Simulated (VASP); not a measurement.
# CaO in VASP: work function with LDA

Aim: the work function of CaO with LDA.

Everything below comes from runs of VASP 6.6.1. Logs are shortened: lines on timing, memory, paths and dates and some standing lists are left out, and cuts for length are marked.

## Step 1: The structure

The cell holds a slab with vacuum, 16 atoms: a = 3.336 Å, b = 4.718 Å, c = 25.676 Å, α = 90.00°, β = 90.00°, γ = 90.00°.

The cell was built by a generator and needn't be a form met in nature.

## Step 2: Work function, LDA

File INCAR:

```
ALGO = Normal
DIPOL = 0.5 0.5 0.500
EDIFF = 1E-6
ENCUT = 520
GGA = CA
IDIPOL = 3
ISIF = 2
ISMEAR = 0
KPAR = 4
LASPH = T
LCHARG = T
LDIPOL = T
LREAL = F
LVACPOTAV = T
LVHAR = T
LWAVE = F
NELM = 60
PREC = Accurate
SIGMA = 0.03
```

File KPOINTS:

```
k-points
0
Gamma
  8 6 1
```

File POSCAR:

```
CaO                                     
1.0
    3.3359035100      0.0000000000      0.0000000000
    0.0000000000      4.7176800000      0.0000000000
    0.0000000000      0.0000000000     25.6756658200
  Ca              O             
     8     8
Direct
     0.0000000000000000    0.0000000000000000    0.2761634874944984
     0.5000000000000000    0.5000000000000000    0.3353531945045423
     0.0000000000000000    0.0000000000000000    0.4031596016345883
     0.5000000000000000    0.5000000000000000    0.4671680037257310
     0.0000000000000000    0.0000000000000000    0.5328319962742690
     0.5000000000000000    0.5000000000000000    0.5968403983654117
     0.0000000000000000    0.0000000000000000    0.6646468054954577
     0.5000000000000000    0.5000000000000000    0.7238365125055019
     0.0000000000000000    0.5000000000000000    0.2779725805201919
     0.5000000000000000    0.0000000000000000    0.3341781763745919
     0.0000000000000000    0.5000000000000000    0.4041848173947000
     0.5000000000000000    0.0000000000000000    0.4663197758947075
     0.0000000000000000    0.5000000000000000    0.5336802241052924
     0.5000000000000000    0.0000000000000000    0.5958151826052999
     0.0000000000000000    0.5000000000000000    0.6658218236254083
     0.5000000000000000    0.0000000000000000    0.7220274194798082
```

Potentials or basis: VASP PAW LDA potentials, release 64 (Ca_sv, O).

Run with:

```console
$ cat potpaw_LDA.64/Ca_sv/POTCAR potpaw_LDA.64/O/POTCAR > POTCAR
$ mpirun -np 4 vasp_std > vasp.out
```

OUTCAR:

```text
EDIFF = 1E-6
   ENCUT = 520
   GGA = CA
   ISIF = 2
   ISMEAR = 0
   LASPH = T
   LREAL = F
   NELM = 60
   PREC = Accurate

 ion  position               nearest neighbor table
   1  0.000  0.000  0.276-  10 2.24  10 2.24   9 2.36   9 2.36
   2  0.500  0.500  0.335-   9 2.23   9 2.23  10 2.36  10 2.36  11 2.43  11 2.43
   3  0.000  0.000  0.403-  12 2.33  12 2.33  11 2.36  11 2.36  10 2.43  10 2.43
   4  0.500  0.500  0.467-  11 2.32  11 2.32  12 2.36  12 2.36  13 2.39  13 2.39
   5  0.000  0.000  0.533-  14 2.32  14 2.32  13 2.36  13 2.36  12 2.39  12 2.39
   6  0.500  0.500  0.597-  13 2.33  13 2.33  14 2.36  14 2.36  15 2.43  15 2.43
   7  0.000  0.000  0.665-  16 2.23  16 2.23  15 2.36  15 2.36  14 2.43  14 2.43
   8  0.500  0.500  0.724-  15 2.24  15 2.24  16 2.36  16 2.36
   9  0.000  0.500  0.278-   2 2.23   2 2.23   1 2.36   1 2.36
  10  0.500  0.000  0.334-   1 2.24   1 2.24   2 2.36   2 2.36   3 2.43   3 2.43
  11  0.000  0.500  0.404-   4 2.32   4 2.32   3 2.36   3 2.36   2 2.43   2 2.43
  12  0.500  0.000  0.466-   3 2.33   3 2.33   4 2.36   4 2.36   5 2.39   5 2.39
  13  0.000  0.500  0.534-   6 2.33   6 2.33   5 2.36   5 2.36   4 2.39   4 2.39
  14  0.500  0.000  0.596-   5 2.32   5 2.32   6 2.36   6 2.36   7 2.43   7 2.43
  15  0.000  0.500  0.666-   8 2.24   8 2.24   7 2.36   7 2.36   6 2.43   6 2.43
  16  0.500  0.000  0.722-   7 2.23   7 2.23   8 2.36   8 2.36

  LATTYP: Found a simple orthorhombic cell.
 ALAT       =     3.3359035100
 B/A-ratio  =     1.4142135664
 C/A-ratio  =     7.6967651322

  Lattice vectors:

 A1 = (   3.3359035100,   0.0000000000,   0.0000000000)
 A2 = (   0.0000000000,   4.7176800000,   0.0000000000)
 A3 = (   0.0000000000,   0.0000000000,  25.6756658200)

Analysis of symmetry for initial positions (statically):
=====================================================================
 Subroutine PRICEL returns:
 Original cell was already a primitive cell.

 Routine SETGRP: Setting up the symmetry group for a
 simple orthorhombic supercell.

 Subroutine GETGRP returns: Found  8 space group operations
 (whereof  4 operations were pure point group operations)
 out of a pool of  8 trial point group operations.

The static configuration has the point symmetry C_2v.
 The point group associated with its full space group is D_2h.

Analysis of symmetry for dynamics (positions and initial velocities):
=====================================================================
 Subroutine PRICEL returns:
 Original cell was already a primitive cell.

 Routine SETGRP: Setting up the symmetry group for a
 simple orthorhombic supercell.

 Subroutine GETGRP returns: Found  8 space group operations
 (whereof  4 operations were pure point group operations)
 out of a pool of  8 trial point group operations.

The dynamic configuration has the point symmetry C_2v.
 The point group associated with its full space group is D_2h.

 Subroutine INISYM returns: Found  8 space group operations
 (whereof  4 operations are pure point group operations),
 and found     1 'primitive' translations

----------------------------------------------------------------------------------------

                                     Primitive cell

  volume of cell :     404.0766

  direct lattice vectors                    reciprocal lattice vectors
     3.335903510  0.000000000  0.000000000     0.299768862  0.000000000  0.000000000
     0.000000000  4.717680000  0.000000000     0.000000000  0.211968595  0.000000000
     0.000000000  0.000000000 25.675665820     0.000000000  0.000000000  0.038947383

  length of vectors
     3.335903510  4.717680000 25.675665820     0.299768862  0.211968595  0.038947383

  position of ions in fractional coordinates (direct lattice)
     0.000000000  0.000000000  0.276163487
     0.500000000  0.500000000  0.335353195
     0.000000000  0.000000000  0.403159602
     0.500000000  0.500000000  0.467168004
     0.000000000  0.000000000  0.532831996
     0.500000000  0.500000000  0.596840398
[... 8 lines left out ...]
     0.000000000  0.500000000  0.665821824
     0.500000000  0.000000000  0.722027419

  ion indices of the primitive-cell ions
   primitive index   ion index
                 1           1
                 2           2
                 3           3
                 4           4
                 5           5
                 6           6
[... 8 lines left out ...]
                15          15
                16          16

----------------------------------------------------------------------------------------

 KPOINTS: k-points

Automatic generation of k-mesh.
 Grid dimensions read from file:
 generate k-points for:    8    6    1

 Generating k-lattice:

  Cartesian coordinates                     Fractional coordinates (reciprocal lattice)
     0.037471108  0.000000000  0.000000000     0.125000000  0.000000000  0.000000000
     0.000000000  0.035328099  0.000000000     0.000000000  0.166666667  0.000000000
     0.000000000  0.000000000  0.038947383     0.000000000  0.000000000  1.000000000

  Length of vectors
     0.037471108  0.035328099  0.038947383

  Shift w.r.t. Gamma in fractional coordinates (k-lattice)
     0.000000000  0.000000000  0.000000000

 Subroutine IBZKPT returns following result:
 ===========================================

 Found     20 irreducible k-points:

 Following reciprocal coordinates:
            Coordinates               Weight
  0.000000  0.000000  0.000000      1.000000
  0.125000  0.000000  0.000000      2.000000
  0.250000  0.000000  0.000000      2.000000
  0.375000  0.000000  0.000000      2.000000
  0.500000  0.000000  0.000000      1.000000
  0.000000  0.166667  0.000000      2.000000
[... 12 lines left out ...]
  0.375000  0.500000  0.000000      2.000000
  0.500000  0.500000  0.000000      1.000000
   k-points           NKPTS =     20   k-points in BZ     NKDIM =     20   number of bands    NBANDS=     76
   number of dos      NEDOS =    301   number of ions     NIONS =     16
   total plane-waves  NPLWV = 193536
   dimension x,y,z NGX =    28 NGY =   36 NGZ =  192
   dimension x,y,z NGXF=    56 NGYF=   72 NGZF=  384
   ions per type =               8   8
   NGX,Y,Z   is equivalent  to a cutoff of  13.95, 12.69, 12.43 a.u.
   NGXF,Y,Z  is equivalent  to a cutoff of  27.91, 25.37, 24.86 a.u.
 SYSTEM =  unknown system
   PREC   = accura    normal or accurate (medium, high low for compatibility)
   ISTART =      0    job   : 0-new  1-cont  2-samecut
   ICHARG =      2    charge: 1-file 2-atom 10-const
   ISPIN  =      1    spin polarized calculation?
   LNONCOLLINEAR =      F non collinear calculations
   LSORBIT =      F    spin-orbit coupling
   LASPH  =      T    aspherical Exc in radial PAW
   ENCUT  =  520.0 eV  38.22 Ry    6.18 a.u.   6.20  8.77 47.74*2*pi/ulx,y,z
   NELM   =     60;   NELMIN=  2; NELMDL= -5     # of ELM steps
   EDIFF  = 0.1E-05   stopping-criterion for ELM
   LREAL  =      F    real-space projection
   EDIFFG = 0.1E-04   stopping-criterion for IOM
   NSW    =      0    number of steps for IOM
   IBRION =     -1    ionic relax: 0-MD 1-quasi-New 2-CG
   NFREE  =      0    steps in history (QN), initial steepest desc. (CG)
   ISIF   =      2    stress and relaxation
   ISYM   =      2    0-nonsym 1-usesym 2-fastsym
   POTIM  = 0.5000    time-step for ionic-motion
   TEBEG  =    0.0;   TEEND  =   0.0 temperature during run
   PSTRESS=    0.0 pullay stress
   NELECT =     128.0000    total number of electrons
   NUPDOWN=      -1.0000    fix difference up-down
   EMIN   =  10.00;   EMAX   =-10.00  energy-range for DOS
   EFERMI =   0.00;   METHOD = LEGACY
   ISMEAR =     0;   SIGMA  =   0.03  broadening in eV -4-tet -1-fermi 0-gaus
   EFERMI_NEDOS =   21; number of points for ismear=-14 and -15
   IALGO  =     38    algorithm
   IMIX   =      4    mixing-type and parameters
     AMIX     =   0.40;   BMIX     =  1.00
     AMIX_MAG =   1.60;   BMIX_MAG =  1.00
  volume/ion in A,a.u.               =      25.25       170.43
  Fermi-wavevector in a.u.,A,eV,Ry     =   1.115981  2.108899 16.944891  1.245414
  Thomas-Fermi vector in A             =   2.252591
   LORBIT       =      0    0 simple, 1 ext, 2 COOP (PROOUT), +10 PAW based schemes
   GGA     = CA    functional components
   LHFCALC =     F    Hartree Fock is set to
   AEXX    =    0.0000 exact exchange contribution
   IVDW    =     0    specifies the selected vdW correction
   LEPSILON=     F    determine dielectric tensor
   LRPA    =     F    only Hartree local field effects (RPA)
 non-spin polarized calculation
 Gauss-broadening in eV      SIGMA  =   0.03
  energy-cutoff  :      520.00
  volume of cell :      404.08
 maximum number of plane-waves:     10923
 NGX is ok and might be reduce to    28
   NGX = 13   NGY = 17   NGZ = 95

 dipolmoment           0.000000      0.000000      0.000000 electrons x Angstroem

 number of electron     128.0000010 magnetization

 dipolmoment           0.000000      0.000000     -0.000000 electrons x Angstroem

 Free energy of the ion-electron system (eV)
  ---------------------------------------------------
  ext. energy  EPLUGINS =         0.00000000
  ---------------------------------------------------
  free energy    TOTEN  =      -110.29149311 eV

  energy without entropy =     -110.29149311  energy(sigma->0) =     -110.29149311

 E-fermi :  -0.1155     XC(G=0):  -6.4861

 val. band max:       -0.3793192050   @ k =   0.0000   0.0000   0.0000
 cond. band min:       1.9994259490   @ k =   0.0000   0.0000   0.0000
 fundamental gap:      2.3787451540
 Fermi energy:        -0.1155413704

 k-point     1 :       0.0000    0.0000    0.0000
  band No.  band energies     occupation
      1     -38.7569      2.00000
      2     -38.7569      2.00000
      3     -37.9052      2.00000
      4     -37.8941      2.00000
      5     -37.6474      2.00000
      6     -37.5687      2.00000
[... 68 lines left out ...]
     75       5.1458      0.00000
     76       5.3246      0.00000

 k-point     2 :       0.1250    0.0000    0.0000
  band No.  band energies     occupation
      1     -38.7500      2.00000
      2     -38.7500      2.00000
      3     -37.8964      2.00000
      4     -37.8865      2.00000
      5     -37.6392      2.00000
      6     -37.5660      2.00000
[... 68 lines left out ...]
     75       4.8426      0.00000
     76       4.9048      0.00000

 k-point     3 :       0.2500    0.0000    0.0000
  band No.  band energies     occupation
      1     -38.7333      2.00000
      2     -38.7333      2.00000
      3     -37.8747      2.00000
      4     -37.8679      2.00000
      5     -37.6179      2.00000
      6     -37.5609      2.00000
[... 1332 lines left out ...]
     75       5.8536      0.00000
     76       5.8538      0.00000

 k-point    20 :       0.5000    0.5000    0.0000
  band No.  band energies     occupation
      1     -38.7082      2.00000
      2     -38.7082      2.00000
      3     -37.8410      2.00000
      4     -37.8410      2.00000
      5     -37.5690      2.00000
      6     -37.5690      2.00000
[... 68 lines left out ...]
     75       5.7923      0.00000
     76       5.7924      0.00000

------------------------ aborting loop because EDIFF is reached ----------------------------------------

  FORCE on cell =-STRESS in cart. coord.  units (eV):
  Direction    XX          YY          ZZ          XY          YZ          ZX
  --------------------------------------------------------------------------------------
  -------------------------------------------------------------------------------------
  Total        4.9762077     -8.1528567     -0.1390793      0.0000000      0.0000000      0.0000000
  in kB       19.7308324    -32.3263536     -0.5514541      0.0000000      0.0000000      0.0000000
  external PRESSURE =      -4.3823251 kB  Pullay stress =       0.0000000 kB

 VOLUME and BASIS-vectors are now :
 -----------------------------------------------------------------------------
  energy-cutoff  :      520.00
  volume of cell :      404.08
      direct lattice vectors                 reciprocal lattice vectors
     3.335903510  0.000000000  0.000000000     0.299768862  0.000000000  0.000000000
     0.000000000  4.717680000  0.000000000     0.000000000  0.211968595  0.000000000
     0.000000000  0.000000000 25.675665820     0.000000000  0.000000000  0.038947383

 POSITION                                       TOTAL-FORCE (eV/Angst)
 -----------------------------------------------------------------------------------
      0.00000      0.00000      7.09068         0.000000      0.000000      0.001541
      1.66795      2.35884      8.61042         0.000000      0.000000     -0.008214
      0.00000      0.00000     10.35139         0.000000      0.000000     -0.006018
      1.66795      2.35884     11.99485         0.000000      0.000000      0.001769
      0.00000      0.00000     13.68082         0.000000      0.000000     -0.001769
      1.66795      2.35884     15.32427         0.000000      0.000000      0.006018
[... 8 lines left out ...]
      0.00000      2.35884     17.09542         0.000000      0.000000     -0.001293
      1.66795      0.00000     18.53853         0.000000      0.000000     -0.000057
 -----------------------------------------------------------------------------------
    total drift:                                0.000000      0.000000      0.000000

  FREE ENERGIE OF THE ION-ELECTRON SYSTEM (eV)
  ---------------------------------------------------
  free  energy   TOTEN  =      -110.2914931062 eV

  energy  without entropy=     -110.2914931062  energy(sigma->0) =     -110.29149311

 vacuum level on the upper side and lower side of the slab         3.558         3.558
```

Wall time 5 min (4 MPI ranks of Intel Xeon 6975P-C (Granite Rapids), shared host); peak memory 0.62 GiB.

What came out:

```
Free energy                            : -110.2915 eV
Largest force                          : 0.008 eV/Å
Band gap on the k mesh                 : 2.38 eV, direct
Ionisation potential of the upper face : 3.94 eV
```

Forces on the atoms (eV/Å):
```
Ca   0.000  0.000  0.002
Ca   0.000  0.000 -0.008
Ca   0.000  0.000 -0.006
Ca   0.000  0.000  0.002
Ca   0.000  0.000 -0.002
Ca   0.000  0.000  0.006
Ca   0.000  0.000  0.008
Ca   0.000  0.000 -0.002
O    0.000  0.000  0.000
O    0.000  0.000  0.001
O    0.000  0.000 -0.002
O    0.000  0.000 -0.003
O    0.000  0.000  0.003
O    0.000  0.000  0.002
O    0.000  0.000 -0.001
O    0.000  0.000  0.000
```

Expect the measured gap to be larger: semilocal functionals such as LDA lack the derivative discontinuity.
